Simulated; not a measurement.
# YCu (Fm-3m): settings compared

Aim: see how the results for YCu move with the level of theory and the settings. Levels: RPBE, revPBE, BLYP, r2SCAN, PBE. Tasks: band structure.

All numbers are computed with an electronic-structure code; they aren't measurements. Logs are shortened: lines on timing, memory, paths and dates and some standing lists are left out, and cuts for length are marked.

### Step 1. Starting point

The structure is cubic, space group Fm-3m (No. 225). The conventional cell has a = 5.756 Å, b = 5.756 Å, c = 5.756 Å, α = 90.00°, β = 90.00°, γ = 90.00°. Around Y (site symmetry m-3m) lie 6 Cu at 2.88 Å. Cu (site symmetry m-3m) is surrounded by 6 Y at 2.88 Å.

The cell was built by a generator and needn't be a form met in nature.

### Step 2. Band structure, RPBE

Contents of input.yaml:

```yaml
crystal:
  lattice:
    - [0.0, 2.878, 2.878]
    - [2.878, 0.0, 2.878]
    - [2.878, 2.878, 0.0]
  atoms:
    - { symbol: "Y", position: [0.5, 0.5, 0.5] }
    - { symbol: Cu, position: [0.0, 0.0, 0.0] }
hamiltonian:
  xc: rpbe
  pseudopotentials: { kind: paw }
kpoints:
  mp_grid: { grid: [8, 8, 8] }
  band_path:
    path:
      - [[0.0, 0.0, 0.0], [0.5, 0.0, 0.5], [0.5, 0.25, 0.75], [0.375, 0.375, 0.75], [0.0, 0.0, 0.0], [0.5, 0.5, 0.5], [0.625, 0.25, 0.625], [0.5, 0.25, 0.75], [0.5, 0.5, 0.5], [0.375, 0.375, 0.75]]
      - [[0.625, 0.25, 0.625], [0.5, 0.0, 0.5]]
    npoints: 14
scf:
  occupations: { method: fermi_dirac, width: 0.05 }
  n_extra_bands: 6
output:
  forces: true
  stress: true
  eigenvalues: true
  fatbands: false
```

Potentials or basis: built-in PAW.

The run is started by

```bash
$ dft run input.yaml --threads 2 --pin off --max-ram 5632MiB --backend cpu --events-out ev --progress --plain --runs-dir out
```

Log:

```text
Warning: RAYON_NUM_THREADS=2 ignored (pool sized by the plan → 2); use --threads N
scf.n_extra_bands = 6 over 15 filled bands (N_el = 30.0): the run solves 21 bands
Engine: dft, aarch64-unknown-linux-gnu
Pseudopotentials: kind: paw
Pseudopotential: Y, paw, valence charge 11, recommended cutoff 420 eV (normal), Y.paw
Pseudopotential: Cu, paw, valence charge 19, recommended cutoff 420 eV (normal), Cu.paw
Functional definition: RPBE
  parameter kappa = 0.804
  parameter beta = 0.06672455060314922
  exchange = rpbe_x(kappa = kappa, mu = beta*pi^2/3)
  correlation = pbe_c(beta = beta)
Crystal: 2 atoms, lattice volume = 47.676 Å³
Basis set: ecut = 420 eV, 941 PW (Γ), exchange–correlation on 60×60×60 points (8 copies of the dense FFT grid, shifted against one another)
Bands: 21, of which v1, the nominal top of the filled ones, is band 15 counted from 1 (14 counted from 0)
Symmetry: 48 space group operations
Space group: Fm-3m (ITA 225), of the structure as read, at distance tolerance 3.6e-5 Å
k-points: 29 of 512
Non-local potential: Y, projectors of the file, l = 0: 3, l = 1: 2, l = 2: 2, l = 3: 1
Non-local potential: Cu, projectors of the file, l = 0: 3, l = 1: 2, l = 2: 3, l = 3: 1
PAW form: soft (Blöchl's): semilocal exchange-correlation on the pseudo side does not see the compensation charge
PAW frozen core: Y, regenerated for the run's functional, and the local potential with it (the file was generated under x = pbe(κ = 0.804, μ = 0.2195149727645171), c = pbe(β = 0.06672455060314922))
PAW frozen core: Cu, regenerated for the run's functional, and the local potential with it (the file was generated under x = pbe(κ = 0.804, μ = 0.2195149727645171), c = pbe(β = 0.06672455060314922))
PAW one-centre angular grid: Y, 590 points (default); XC on 64 Gauss nodes
PAW one-centre angular grid: Cu, 590 points (default); XC on 64 Gauss nodes
Initial density: superposition of atomic densities (neutral atoms: chi_scale 0, normalization atom), corrected by the library's trained network
Initial wavefunctions: pseudopotential atomic-orbital guess
Functional: x = rpbe, c = pbe(β = 0.06672455060314922)
SCF iter   1: F=—  HF=-10485.936401 eV  |F-HF|=—  |Δ(HF+E_count)|=         —  Δρ=4.58e-3  dr2=7.48e-3  ethr=1.77e-3  ⟨swp⟩=5.7  Hψ=2652  notcnv=0
preconditioner: auto → Kerker (q_TF=auto, 2.526 Å⁻¹)  [metal: Δε(μ)=0.139 eV  Ē_g=12.278 eV  σ=0.050 eV  W_gap=0.45  n_scr=14 (ndim 8)  ℏωp=24.1 eV  f_vac=0.000  D(μ)=2.67/eV (n_scr^D=26)]
SCF iter   2: F=—  HF=-10485.937168 eV  |F-HF|=—  |Δ(HF+E_count)|=   7.67e-4  Δρ=1.62e-3  dr2=1.42e-3  ethr=2.49e-5  ⟨swp⟩=2.1  Hψ=1070  notcnv=0
SCF iter   3: F=—  HF=-10485.937328 eV  |F-HF|=—  |Δ(HF+E_count)|=   1.60e-4  Δρ=1.18e-3  dr2=8.34e-4  ethr=4.73e-6  ⟨swp⟩=2.1  Hψ=843  notcnv=0
SCF iter   4: F=—  HF=-10485.937373 eV  |F-HF|=—  |Δ(HF+E_count)|=   4.52e-5  Δρ=2.60e-4  dr2=3.26e-5  ethr=2.78e-6  ⟨swp⟩=2.2  Hψ=812  notcnv=0
SCF iter   5: F=—  HF=-10485.937357 eV  |F-HF|=—  |Δ(HF+E_count)|=   1.60e-5  Δρ=3.94e-5  dr2=7.30e-7  ethr=1.09e-7  ⟨swp⟩=2.0  Hψ=784  notcnv=0
SCF iter   6: F=—  HF=-10485.937357 eV  |F-HF|=—  |Δ(HF+E_count)|=   3.77e-7  Δρ=2.55e-5  dr2=1.79e-7  ethr=3.33e-10  ⟨swp⟩=6.9  Hψ=2653  notcnv=0
SCF iter   7: F=-10485.937357 eV  HF=-10485.937357 eV  |F-HF|=3.80e-9  |Δ(HF+E_count)|=   4.65e-9  Δρ=3.22e-6  dr2=6.78e-9  ethr=3.33e-10  ⟨swp⟩=3.9  Hψ=1739  notcnv=0
SCF 1 converged in 7 iterations: F = -10485.937357 eV  dr2 = 6.78e-9
NSCF: frozen V_eff on 142 k-points
SCF converged after 7 iterations
Free energy (F): -10485.937357 eV
Harris-Foulkes:  -10485.937357 eV  (|F-HF|=3.80e-9)
Internal energy: -10485.917083 eV  (E = F + TS)
E sigma→0 (E₀):  -10485.927220 eV
Entropy (-TS):   -0.020274 eV (-10.137 meV/atom)
Fermi energy:    10.569933 eV
--- Per-component energies (eV) ---
  E_band       = -596.059313
  E_kinetic    = 603.923516
  E_local      = -6039.529313  (includes V_loc(G=0)·N_el)
  E_nonlocal   = 435.109265
  E_hartree    = 2609.193351
  E_xc         = -262.589661
  E_vxc        = -313.358234  (∫ρ·V_xc dr)
  E_paw        = -4497.912339  (= ΣΔE_a)
  E_vpaw       = -500.594981  (= ΣTr[D̂ρ^β])
  E_aug_tail   = 0.000354  (compensation charges beyond the density's cutoff)
  E_ewald      = -3333.998082
  E_core_change = -0.114174  (= ΣΔE_core)
  E_smearing   = -0.020274  (= −TS)
  E_closure    = -0.000000  (closes the sum)
  Σ components = -10485.937357   (vs F -10485.937357, Δ=0.00e0)
--- Forces (eV/Å), atoms counted from 1 ---
  atom   1  Y      0.00000000    -0.00000000    -0.00000000
  atom   2  Cu    -0.00000000     0.00000000     0.00000000
  max |Σ_I F_I| component: 2.18e-29 eV/Å
--- Stress (GPa, compression-positive) ---
        2.074409      -0.000000       0.000000
       -0.000000       2.074409       0.000000
        0.000000       0.000000       2.074409
  P = ⅓ Tr σ = 2.0744 GPa (20.744 kbar)
--- Band table (eV; the first three rows and the last of 29) ---
  k-point 0: bands = ["-102.5529", "-59.8416", "-59.8416", "-59.8416", "-32.4068", "-12.3094", "-12.3094", "-12.3094", "4.5518", "7.0772", "7.0772", "7.2115", "7.2115", "7.2115", "12.6133", "12.6133", "12.6133", "13.8737", "13.8737", "16.9396", "16.9396"]
  k-point 1: bands = ["-102.5528", "-59.8416", "-59.8416", "-59.8416", "-32.4049", "-12.3359", "-12.3135", "-12.3135", "4.8173", "7.1252", "7.1252", "7.2135", "7.2538", "7.2538", "12.1419", "12.5678", "12.5678", "13.4360", "13.4360", "16.4135", "17.8001"]
  k-point 2: bands = ["-102.5528", "-59.8416", "-59.8416", "-59.8416", "-32.4004", "-12.3990", "-12.3234", "-12.3234", "5.5696", "7.2322", "7.2490", "7.2490", "7.3607", "7.3607", "11.0321", "11.9377", "11.9377", "13.4550", "13.4550", "15.6425", "19.1775"]
  k-point 28: bands = ["-102.5528", "-59.8417", "-59.8417", "-59.8416", "-32.3902", "-12.4198", "-12.4198", "-12.3789", "7.2255", "7.2453", "7.2453", "7.3331", "7.6158", "7.8714", "10.4345", "10.4345", "10.9993", "14.7160", "14.7928", "14.7928", "15.5578"]
```

Wall time 1.9 s (2 threads of Arm Neoverse V2, shared host); peak memory 0.34 GiB.

Results:

| Property | Result |
| --- | --- |
| Free energy | -10485.9374 eV |
| Pressure | 2.1 GPa |
| Band gap on the k mesh | none (metal or under the smearing width) |

Levels at the corners of the path, in eV from the Fermi level:
| point | band 11 | band 12 | band 13 | band 14 | band 15 | band 16 | band 17 | band 18 | band 19 | band 20 |
| --- | --- | --- | --- | --- | --- | --- | --- | --- | --- | --- |
| Γ | -3.49 | -3.36 | -3.36 | -3.36 | 2.04 | 2.04 | 2.04 | 3.30 | 3.30 | 6.37 |
| X | -3.33 | -3.10 | -2.95 | -2.95 | -0.43 | 0.66 | 3.35 | 3.35 | 4.05 | 4.15 |
| W | -3.32 | -3.24 | -2.95 | -2.70 | -0.14 | -0.14 | 0.43 | 4.15 | 4.22 | 4.22 |
| K | -3.21 | -3.09 | -2.99 | -2.89 | -0.34 | -0.34 | 1.56 | 2.97 | 3.73 | 4.81 |
| Γ | -3.49 | -3.36 | -3.36 | -3.36 | 2.04 | 2.04 | 2.04 | 3.30 | 3.30 | 6.37 |
| L | -3.15 | -3.01 | -3.01 | -2.57 | -2.09 | 0.39 | 0.39 | 3.61 | 3.61 | 4.55 |
| U | -3.21 | -3.09 | -2.99 | -2.89 | -0.34 | -0.34 | 1.56 | 2.97 | 3.73 | 4.81 |
| W | -3.32 | -3.24 | -2.95 | -2.70 | -0.14 | -0.14 | 0.43 | 4.15 | 4.22 | 4.22 |
| L | -3.15 | -3.01 | -3.01 | -2.57 | -2.09 | 0.39 | 0.39 | 3.61 | 3.61 | 4.55 |
| K | -3.21 | -3.09 | -2.99 | -2.89 | -0.34 | -0.34 | 1.56 | 2.97 | 3.73 | 4.81 |
| U | -3.21 | -3.09 | -2.99 | -2.89 | -0.34 | -0.34 | 1.56 | 2.97 | 3.73 | 4.81 |
| X | -3.33 | -3.10 | -2.95 | -2.95 | -0.43 | 0.66 | 3.35 | 3.35 | 4.05 | 4.15 |

Caveat: the PAW data sets come from PBE, with cores solved anew for the run's functional, which leaves a small shift of forces and pressure.

### Step 3. Band structure, revPBE

Edit input.yaml of step 2 so:

```diff
@@ -9,3 +9,3 @@
 hamiltonian:
-  xc: rpbe
+  xc: revpbe
   pseudopotentials: { kind: paw }
@@ -25,2 +25,2 @@
   eigenvalues: true
-  fatbands: false
+  fatbands: true
```

Potentials or basis: built-in PAW.

The run is started by

```bash
$ dft run input.yaml --threads 2 --pin off --max-ram 5632MiB --backend cpu --events-out ev --progress --plain --runs-dir out
```

It took 2.5 s on 2 threads of Arm Neoverse V2, shared host; peak memory 0.34 GiB.

Results (log left out):

| Item | Value |
| --- | --- |
| Free energy | -10482.4840 eV |
| Pressure | 1.5 GPa |
| Band gap on the k mesh | none (metal or under the smearing width) |

Levels at the corners of the path, in eV from the Fermi level:
```
point  band 12  band 13  band 14  band 15  band 16  band 17  band 18  band 19
    Γ    -3.36    -3.36    -3.36     2.04     2.04     2.04     3.30     3.30
    X    -3.10    -2.96    -2.96    -0.42     0.66     3.35     3.35     4.05
    W    -3.24    -2.96    -2.70    -0.13    -0.13     0.42     4.14     4.22
    K    -3.10    -2.99    -2.90    -0.34    -0.34     1.56     2.96     3.72
    Γ    -3.36    -3.36    -3.36     2.04     2.04     2.04     3.30     3.30
    L    -3.02    -3.02    -2.58    -2.09     0.38     0.38     3.60     3.60
    U    -3.10    -2.99    -2.90    -0.34    -0.34     1.56     2.96     3.72
    W    -3.24    -2.96    -2.70    -0.13    -0.13     0.42     4.14     4.22
    L    -3.02    -3.02    -2.58    -2.09     0.38     0.38     3.60     3.60
    K    -3.10    -2.99    -2.90    -0.34    -0.34     1.56     2.96     3.72
    U    -3.10    -2.99    -2.90    -0.34    -0.34     1.56     2.96     3.72
    X    -3.10    -2.96    -2.96    -0.42     0.66     3.35     3.35     4.05
```

Caveat: the PAW data sets come from PBE, with cores solved anew for the run's functional, which leaves a small shift of forces and pressure.

### Step 4. Band structure, BLYP

Edit input.yaml of step 3 so:

```diff
@@ -9,3 +9,3 @@
 hamiltonian:
-  xc: revpbe
+  xc: blyp
   pseudopotentials: { kind: paw }
@@ -25,2 +25,2 @@
   eigenvalues: true
-  fatbands: true
+  fatbands: false
```

The run is started by

```bash
$ dft run input.yaml --threads 2 --pin off --max-ram 5632MiB --backend cpu --events-out ev --progress --plain --runs-dir out
```

Run time: 1.9 s. Hardware: 2 threads of Arm Neoverse V2, shared host; peak memory 0.34 GiB.

The run converged. Its results:

- Free energy: -10495.8037 eV
- Pressure: 2.4 GPa
- Band gap on the k mesh: none (metal or under the smearing width)

Levels at the corners of the path, in eV from the Fermi level:
```
point  band 13  band 14  band 15  band 16  band 17  band 18
    Γ    -3.51    -3.51     1.93     1.93     1.93     3.16
    X    -3.11    -3.11    -0.28     0.65     3.33     3.33
    W    -3.11    -2.87    -0.08    -0.08     0.33     3.92
    K    -3.15    -3.08    -0.33    -0.25     1.44     2.87
    Γ    -3.51    -3.51     1.93     1.93     1.93     3.16
    L    -3.17    -2.53    -2.23     0.26     0.26     3.40
    U    -3.15    -3.08    -0.33    -0.25     1.44     2.87
    W    -3.11    -2.87    -0.08    -0.08     0.33     3.92
    L    -3.17    -2.53    -2.23     0.26     0.26     3.40
    K    -3.15    -3.08    -0.33    -0.25     1.44     2.87
    U    -3.15    -3.08    -0.33    -0.25     1.44     2.87
    X    -3.11    -3.11    -0.28     0.65     3.33     3.33
```

Caveat: the PAW data sets come from PBE, with cores solved anew for the run's functional, which leaves a small shift of forces and pressure.

### Step 5. Band structure, r2SCAN

Edit input.yaml of step 4 so:

```diff
@@ -9,3 +9,3 @@
 hamiltonian:
-  xc: blyp
+  xc: r2scan
   pseudopotentials: { kind: paw }
```

The run is started by

```bash
$ dft run input.yaml --threads 2 --pin off --max-ram 5632MiB --backend cpu --events-out ev --progress --plain --runs-dir out
```

It took 4.3 s on 2 threads of Arm Neoverse V2, shared host; peak memory 0.44 GiB.

Results (log left out):

| Quantity | Value |
| --- | --- |
| Free energy | -10490.9789 eV |
| Pressure | -0.8 GPa |
| Band gap on the k mesh | none (metal or under the smearing width) |

Levels at the corners of the path, in eV from the Fermi level:
```tsv
point	band 13	band 14	band 15	band 16	band 17	band 18
Γ	-3.50	-3.50	2.29	2.29	2.29	3.57
X	-3.08	-3.08	-0.58	0.78	3.45	3.45
W	-3.08	-2.87	-0.18	-0.18	0.52	4.51
K	-3.12	-3.07	-0.43	-0.34	1.66	3.24
Γ	-3.50	-3.50	2.29	2.29	2.29	3.57
L	-3.15	-2.69	-2.27	0.48	0.48	3.94
U	-3.12	-3.07	-0.43	-0.34	1.66	3.24
W	-3.08	-2.87	-0.18	-0.18	0.52	4.51
L	-3.15	-2.69	-2.27	0.48	0.48	3.94
K	-3.12	-3.07	-0.43	-0.34	1.66	3.24
U	-3.12	-3.07	-0.43	-0.34	1.66	3.24
X	-3.08	-3.08	-0.58	0.78	3.45	3.45
```

Caveat: the PAW data sets come from PBE, with cores solved anew for the run's functional, which leaves a small shift of forces and pressure.

### Step 6. Band structure, PBE

Edit input.yaml of step 5 so:

```diff
@@ -9,6 +9,6 @@
 hamiltonian:
-  xc: r2scan
+  xc: pbe
   pseudopotentials: { kind: paw }
 kpoints:
-  mp_grid: { grid: [8, 8, 8] }
+  mp_grid: { grid: [6, 6, 6] }
   band_path:
@@ -25,2 +25,2 @@
   eigenvalues: true
-  fatbands: false
+  fatbands: true
```

Potentials or basis: built-in PAW.

The run is started by

```bash
$ dft run input.yaml --threads 2 --pin off --max-ram 5632MiB --backend cpu --events-out ev --progress --plain --runs-dir out
```

Run time: 2.1 s. Hardware: 2 threads of Arm Neoverse V2, shared host; peak memory 0.34 GiB.

Results (log left out):

* Free energy: -10473.9364 eV
* Pressure: -0.1 GPa
* Band gap on the k mesh: none (metal or under the smearing width)

Levels at the corners of the path, in eV from the Fermi level:
| point | band 13 | band 14 | band 15 | band 16 | band 17 | band 18 |
| --- | --- | --- | --- | --- | --- | --- |
| Γ | -3.41 | -3.41 | 2.00 | 2.00 | 2.00 | 3.27 |
| X | -3.01 | -3.01 | -0.44 | 0.63 | 3.31 | 3.31 |
| W | -3.01 | -2.76 | -0.16 | -0.16 | 0.38 | 4.10 |
| K | -3.05 | -2.95 | -0.37 | -0.36 | 1.52 | 2.91 |
| Γ | -3.41 | -3.41 | 2.00 | 2.00 | 2.00 | 3.27 |
| L | -3.07 | -2.61 | -2.14 | 0.34 | 0.34 | 3.56 |
| U | -3.05 | -2.95 | -0.37 | -0.36 | 1.52 | 2.91 |
| W | -3.01 | -2.76 | -0.16 | -0.16 | 0.38 | 4.10 |
| L | -3.07 | -2.61 | -2.14 | 0.34 | 0.34 | 3.56 |
| K | -3.05 | -2.95 | -0.37 | -0.36 | 1.52 | 2.91 |
| U | -3.05 | -2.95 | -0.37 | -0.36 | 1.52 | 2.91 |
| X | -3.01 | -3.01 | -0.44 | 0.63 | 3.31 | 3.31 |

### Step 7. Overview

```tsv
level	k mesh	cutoff (eV)	gap on the mesh (eV)	pressure (GPa)
RPBE	8 × 8 × 8	420	none	2.1
revPBE	8 × 8 × 8	420	none	1.5
BLYP	8 × 8 × 8	420	none	2.4
r2SCAN	8 × 8 × 8	500	none	-0.8
PBE	6 × 6 × 6	420	none	-0.1
```

Alike in all rows: task band structure; potentials or basis built-in PAW; no spin polarisation; cell as given; smearing fermi-dirac 0.05 eV.

Every run on the cell as given and a fine mesh finds a metal. The pressure there spans -0.8 GPa (r2SCAN) to 2.4 GPa (BLYP); a positive pressure means that this level wants a larger cell, a negative one a smaller.

Caveats: the PAW data sets come from PBE, with cores solved anew for the run's functional, which leaves a small shift of forces and pressure (some runs).

Total energies depend on the potentials used, so only differences within one code and one set of settings carry meaning.
